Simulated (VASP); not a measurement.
# Settings for CdTe: change of the density on joining parts

CdTe, F-43m (no. 216), 2 atoms in the cell. PBEsol, change of the density when parts are joined; PAW potentials Te, Cd (PBE set). VASP 6.6.1.

Wanted: electrons moved within 0.01 per cell; change half way within 0.002 e/Å³.

Parts: the Te atoms and the rest.

The series start from Cutoff ENCUT (eV): 500; k mesh: 6 × 6 × 6; PREC: Accurate. Each series keeps the choices made before it, and each single choice may use up half of a tolerance. Times cover all steps of a run.

## Cutoff ENCUT (eV)

| Cutoff ENCUT (eV) | Electrons moved (per cell) | Change half way, largest deviation (e/Å³) | Time (s) |
|---|---|---|---|
| 300 | 0.449 | 0.0004 | 11 |
| 400 | 0.449 | 0.0000 | 13 |
| 500 | 0.449 | 0.0000 | 18 |
| 700 (reference) | 0.449 | 0.0000 | 26 |

## k mesh

| k mesh | Electrons moved (per cell) | Change half way, largest deviation (e/Å³) | Time (s) |
|---|---|---|---|
| 3 × 3 × 3 | 0.500 | 0.0034 | 7.6 |
| 4 × 4 × 4 | 0.471 | 0.0013 | 8.8 |
| 6 × 6 × 6 | 0.449 | 0.0002 | 11 |
| 8 × 8 × 8 | 0.445 | 0.0000 | 15 |
| 10 × 10 × 10 (reference) | 0.446 | 0.0000 | 18 |

## PREC

| PREC | Electrons moved (per cell) | Change half way, largest deviation (e/Å³) | Time (s) |
|---|---|---|---|
| Accurate | 0.449 | 0.0000 | 11 |
| Normal | 0.449 | 0.0000 | 6.2 |
| Single | 0.449 | 0.0000 | 7.1 |

## Question

The rows run from the loosest to the tightest (no order: PREC). For each series: choose the loosest value from which every tighter one stays within half of the tolerance; where there is no order, keep the first row unless others stay within half of the tolerance and take at least 30 % less time, and then take the fastest.

## Answer

- Cutoff ENCUT (eV): 300
- k mesh: 6 × 6 × 6
- PREC: Normal

## All choices together

| Input | Electrons moved (per cell) | Change half way, largest deviation (e/Å³) |
|---|---|---|
| program defaults but ENCUT = 400, k points 0.5 per Å apart (naive) | 0.469 | 0.0013 |
| chosen settings | 0.449 | 0.0002 |
| reference settings throughout | 0.446 | 0.0000 |

The tolerance is met.

Values of the reference run: Change half way: 0.07286, -0.00756, 0.00849 e/Å³.

## The input

INCAR.step1:
```
SYSTEM = CdTe
PREC = Normal
ENCUT = 300
EDIFF = 1E-6
ISMEAR = 0
SIGMA = 0.02
LASPH = .TRUE.
LREAL = .FALSE.
ALGO = Normal
NELM = 120
LWAVE = .FALSE.
LCHARG = .TRUE.
NBANDS = 16
KPAR = 2
GGA = PS
```

INCAR.step2, as INCAR.step1 but for:
```
- SIGMA = 0.02
- NBANDS = 16
+ SIGMA = 0.05
```

KPOINTS:
```
Automatic mesh
0
Gamma
  6 6 6
  0 0 0
```

POSCAR.step1:
```
CdTe
1.0
    0.0000000000      3.2050000000      3.2050000000
    3.2050000000      0.0000000000      3.2050000000
    3.2050000000      3.2050000000      0.0000000000
Te Cd
1 1
Direct
    0.7500000000      0.7500000000      0.7500000000
    0.0000000000      0.0000000000      0.0000000000
```

POSCAR.step2:
```
Te
1.0
    0.0000000000      3.2050000000      3.2050000000
    3.2050000000      0.0000000000      3.2050000000
    3.2050000000      3.2050000000      0.0000000000
Te
1
Direct
    0.7500000000      0.7500000000      0.7500000000
```

POSCAR.step3:
```
Cd
1.0
    0.0000000000      3.2050000000      3.2050000000
    3.2050000000      0.0000000000      3.2050000000
    3.2050000000      3.2050000000      0.0000000000
Cd
1
Direct
    0.0000000000      0.0000000000      0.0000000000
```

Commands (each step's output is kept before the next begins):
```
cat potpaw_PBE.64/Te/POTCAR potpaw_PBE.64/Cd/POTCAR > POTCAR
cp INCAR.step1 INCAR
cp POSCAR.step1 POSCAR
mpirun -np 2 vasp_std > vasp.out
cat potpaw_PBE.64/Te/POTCAR > POTCAR
rm WAVECAR CHGCAR CHG
cp INCAR.step2 INCAR
cp POSCAR.step2 POSCAR
mpirun -np 2 vasp_std > vasp.out
cat potpaw_PBE.64/Cd/POTCAR > POTCAR
rm WAVECAR CHGCAR CHG
cp POSCAR.step3 POSCAR
mpirun -np 2 vasp_std > vasp.out
```

Limits: the parts are computed at the places that they have in the crystal, without relaxing.

The chosen input took VASP 6.6.1 6.2 s on 2 cores (Intel Xeon Platinum 8488C (Sapphire Rapids)), a shared host.

## An input that fails: ENCUT = 300 for the parts alone (steps 2 and 3), whose density grids then differ from the whole's

It ends without the result that was asked for.

Changes against the starting input:
```
(steps 2 and 3)
- ENCUT = 500
+ ENCUT = 300
```
